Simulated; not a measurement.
# MgO2: further runs on the relaxed cell

One table from this session's results is given with a row withheld; the runs are named, their logs left out.

Computed with an electronic-structure code (DFT PBE, scalar-relativistic, plane waves, PAW, unless a step's input says otherwise).

### The system as given

Symmetry: I4/mcm, No. 140, tetragonal system. Conventional cell: a = 4.431 Å, b = 4.431 Å, c = 5.464 Å, α = 90.00°, β = 90.00°, γ = 90.00°. Around Mg (site symmetry 422) lie 8 O at 2.23 Å. Around O (site symmetry m2m) lie 1 O at 1.50 Å.

Structure file:

```xyz
6
Lattice="-2.2153 2.2153 2.7320 2.2153 -2.2153 2.7320 2.2153 2.2153 -2.7320" Properties=species:S:1:pos:R:3 pbc="T T T"
Mg    0.0000    0.0000    1.3660
Mg    0.0000    0.0000    4.0980
O     2.7455    0.5302    0.0000
O     1.6850    0.5302    2.7320
O    -0.5302    1.6850    2.7320
O     0.5302    1.6850    0.0000
```

This cell was relaxed beforehand with the same method: volume 8.94 Å³/atom, gap on the mesh 2.72 eV.

Set-up of the first run:

input.yaml reads:

```yaml
crystal:
  lattice:
    - [-2.192882256, 2.192882256, 2.7043691676]
    - [2.192882256, -2.192882256, 2.7043691676]
    - [2.192882256, 2.192882256, -2.7043691676]
  atoms:
    - { symbol: Mg, position: [0.25, 0.25, 0.0] }
    - { symbol: Mg, position: [0.75, 0.75, 0.0] }
    - { symbol: O, position: [0.1196743125, 0.6196743125, 0.7393486249] }
    - { symbol: O, position: [0.6196743125, 0.8803256875, 0.5] }
    - { symbol: O, position: [0.8803256875, 0.3803256875, 0.2606513751] }
    - { symbol: O, position: [0.3803256875, 0.1196743125, 0.5] }
basis:
  ecutwfc: 420
kpoints:
  mp_grid: { grid: [8, 8, 8] }
hamiltonian:
  xc: pbe
scf:
  occupations: { method: gaussian, width: 0.02 }
output:
  forces: true
  stress: true
  eigenvalues: true
relax:
  adjacent_minimum: "off"
  f_tol: 0.01
  max_steps: 30
  cell: { stress_tol: 0.1, fix: [volume] }
```

Started as:

```sh
dft run input.yaml --threads 1 --pin off --max-ram 2560MiB --backend cpu --events-out ev --progress --plain --runs-dir out
```

Steps of the session up to this table: The cell scaled to 0.97 of its volume; Point at V/V0 = 1.03; The cell scaled to 0.94 of its volume; The cell scaled to 1.06 of its volume; Volume × 0.91; Point at V/V0 = 1.10; Volume × 0.88.

One of the session's tables, all rows but one given; the rest of the session is left out.

It belongs to the step «Energy against volume». 

| volume (Å³/atom) | energy above the lowest point (meV/atom) | pressure (GPa) | gap on the mesh (eV) |
| --- | --- | --- | --- |
| 7.865 | 69.6 | 23.27 | 3.09 |
| 8.133 | ? | ? | ? |
| 8.402 | 15.5 | 9.79 | 2.89 |
| 8.670 | 3.7 | 4.50 | 2.81 |
| 8.938 | 0.0 | 0.01 | 2.72 |
| 9.206 | 3.3 | -3.83 | 2.64 |
| 9.474 | 12.5 | -7.10 | 2.56 |
| 9.832 | 32.5 | -10.73 | 2.45 |

Q: Estimate the row for volume (Å³/atom) = 8.133 from the others.

Worked estimate for «energy above the lowest point (meV/atom)». A straight line through the neighbours (7.865, 69.6) and (8.402, 15.5) gives 69.6 + (15.5 − 69.6) × (8.133 − 7.865) / (8.402 − 7.865) = 42.6; a parabola fitted to 3 rows on both sides gives 37.5.

**Answer.** energy above the lowest point (meV/atom): 37.0; pressure (GPa): 15.98; gap on the mesh (eV): 2.99. In «energy above the lowest point (meV/atom)» the line misses by +5.6 and the parabola by +0.5.

Wall times with 6 atoms in the input, where recorded: PBE fixed-volume relaxation (7 runs), 28 to 40 s each; PBE cell relaxation, 37 s. They ran on one thread of AMD EPYC 7R43 (Zen 3). This isn't a like-for-like benchmark. The hosts were shared, so the times are rough. The program was a development build.
